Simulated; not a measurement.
Theory: DFT PBE, scalar-relativistic, plane waves, PAW. All cells share a 420 eV cutoff and Γ-centred k meshes spaced at most about 0.3 Å⁻¹ (about 0.25 or finer for metals, 2π included). Spin is collinear.

Each guess is relaxed in cell and atoms at zero pressure, on a coarse mesh first where it starts far from rest and then on a converged one. The steps can't lower the symmetry of the start, but it can rise. Energies are static (0 K, no zero-point motion).

Two unrelaxed guesses for La2TaO2:

A.

```
CELL_PARAMETERS angstrom
4.11350 0.00000 0.00000
0.00000 4.11350 0.00000
0.00000 0.00000 5.69161
ATOMIC_POSITIONS crystal
La 0.50000 0.50000 0.00000
La 0.50000 0.50000 0.50000
Ta 0.00000 0.00000 0.00000
O 0.00000 0.50000 0.00000
O 0.50000 0.00000 0.00000
```

B.

```
CELL_PARAMETERS angstrom
3.66893 0.00000 0.00000
-1.83447 3.17739 0.00000
0.00000 0.00000 8.74183
ATOMIC_POSITIONS crystal
La 0.00000 0.00000 0.21015
La 0.00000 0.00000 0.78985
Ta 0.00000 0.00000 0.50000
O 0.33333 0.66667 0.00000
O 0.66667 0.33333 0.00000
```

**Question.** Do they relax into the same structure? If not, which is lower?

**Answer.** No. A ends lower, by 147 meV/atom. A: P4/mmm at 19.3 Å³/atom → P4/mmm at 28.3 Å³/atom; B: P6/mmm at 20.4 Å³/atom → P6/mmm at 21.7 Å³/atom. Counting O atoms around La and Ta (those within 1.25 times the shortest such distance or 1.15 times the sum of covalent radii, 1.27 where that leaves under three; the shortest distance is added where it exceeds 1.18 times the sum of covalent radii; a slash parts the counts of unlike sites), the end of A has La 4/8 from 4.1 Å, Ta 4 and the end of B has La 6, Ta 12 from 4.9 Å. End of A. Conventional cell: a = 4.505 Å, c = 6.962 Å. La on its first site has 4 O at 2.25 Å, 4 Ta at 3.19 Å and 2 La at 3.48 Å; Ta is surrounded by 4 O at 2.25 Å and 4 La at 3.19 Å; O has 2 La at 2.25 Å and 2 Ta at 2.25 Å; 1 more site not described. End of B. Conventional cell: a = 3.764 Å, c = 8.824 Å. Around La lie 6 O at 2.58 Å, 1 La at 2.77 Å and 1 Ta at 3.03 Å; Ta is surrounded by 2 La at 3.03 Å and 6 Ta at 3.76 Å; around O lie 3 O at 2.17 Å and 6 La at 2.58 Å.

Ends held by symmetry can be saddle points. Neither end is the lowest form computed: that has space group P-3m1 (No. 164) and lies 0.86 eV/atom below the better end. These runs have no spin–orbit coupling, which can matter for Ta. Another magnetic order may lie lower. Some structure types and database cells were kept out of the candidates from the start, so a known form may be missing.
